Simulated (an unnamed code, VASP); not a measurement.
## SnH5 in VASP and in the unnamed code

The input INCAR:

```
PREC = Accurate ; ENCUT = 600
EDIFF = 1E-6 ; ISMEAR = 0
SIGMA = 0.1 ; LREAL = F
LASPH = T ; NELM = 100
ALGO = Normal ; ISIF = 3
LWAVE = F ; LCHARG = F
GGA = PE ; IBRION = 2
NSW = 90 ; EDIFFG = -0.04
```

File KPOINTS:

```
regular mesh
0
Gamma
  6 6 4
```

File POSCAR:

```
SnH5
1.0
    4.5695095100      0.0000000000      0.0000000000
   -2.2847547500      3.9573113200      0.0000000000
    0.0000000000      0.0000000000      3.8234669800
Sn H
1 5
Direct
    0.0000000000      0.0000000000      0.0000000000
    0.3333333300      0.6666666700      0.0000000000
    0.6666666700      0.3333333300      0.0000000000
    0.5000000000      0.0000000000      0.5000000000
    0.5000000000      0.5000000000      0.5000000000
    0.0000000000      0.5000000000      0.5000000000
```

Input for the unnamed code:

```yaml
crystal:
  lattice:
    - [4.56950951, 0.0, 0.0]
    - [-2.28475475, 3.95731132, 0.0]
    - [0.0, 0.0, 3.82346698]
  atoms:
    - { symbol: Sn, position: [0.0, 0.0, 0.0] }
    - { symbol: H, position: [0.33333333, 0.66666667, 0.0] }
    - { symbol: H, position: [0.66666667, 0.33333333, 0.0] }
    - { symbol: H, position: [0.5, 0.0, 0.5] }
    - { symbol: H, position: [0.5, 0.5, 0.5] }
    - { symbol: H, position: [0.0, 0.5, 0.5] }
basis:
  ecutwfc: 420
kpoints:
  mp_grid: { grid: [6, 6, 4] }
hamiltonian:
  xc: pbe
scf:
  occupations: { method: gaussian, width: 0.1 }
  lower_state_search: "off"
output:
  forces: true
  stress: true
  eigenvalues: true
relax:
  adjacent_minimum: "off"
  f_tol: 0.04
  max_steps: 70
  cell: { stress_tol: 0.4 }
```

Change from the starting cell: species swapped into the DyFe5 type (P6/mmm, No. 191).

Alike in both runs: task relaxation of cell and atoms; functional PBE; k mesh 6 × 6 × 4; occupations gaussian, width 0.1 eV; no spin polarisation.

|  | VASP | unnamed code |
| --- | --- | --- |
| version | VASP 6.6.1 | unnamed code |
| potentials or method | VASP PAW PBE potentials, release 64 (Sn_d, H) | scalar-relativistic, plane waves, PAW |
| plane-wave cutoff (eV) | 600 | 420 |
| valence electrons in the cell | 19 | 19 |

|  | VASP | unnamed code | unnamed code less VASP |
| --- | --- | --- | --- |
| gap on the k mesh at the Fermi level, each at its own relaxed structure (eV) | none | none | - |
| relaxed volume (Å³/atom) | 7.32 | 7.35 | +0.022 |
| relaxed cell length with the largest relative difference (Å) | 3.857 | 3.875 | +0.0179 |
| energy change over the relaxation (meV/atom) | -356 | -356 | 0.0 |

A gap of «none» marks a metal or a gap that the smearing closes.

Caveats: the k mesh is coarse (spacing up to 0.41 Å⁻¹), so the values aren't converged; the volume moved by over 15 % (VASP).

Cost of the runs:

|  | VASP | unnamed code |
| --- | --- | --- |
| wall time | not given | 13 s |
| run on | 1 core | 1 thread |
| processor | AMD EPYC 9R45 (Zen 5) | Arm Neoverse V2 |
| launch command | `mpirun -np 1 vasp_std > vasp.out` | `dft run input.yaml --threads 1 --pin off --max-ram 2560MiB --backend cpu --events-out ev --progress --plain --runs-dir out` |

Each time is that of a single run on a host shared with other jobs, which can slow it. The unnamed code's time covers its whole relaxation, of 10 steps. The unnamed code was a development build. These times show the scale of the cost.
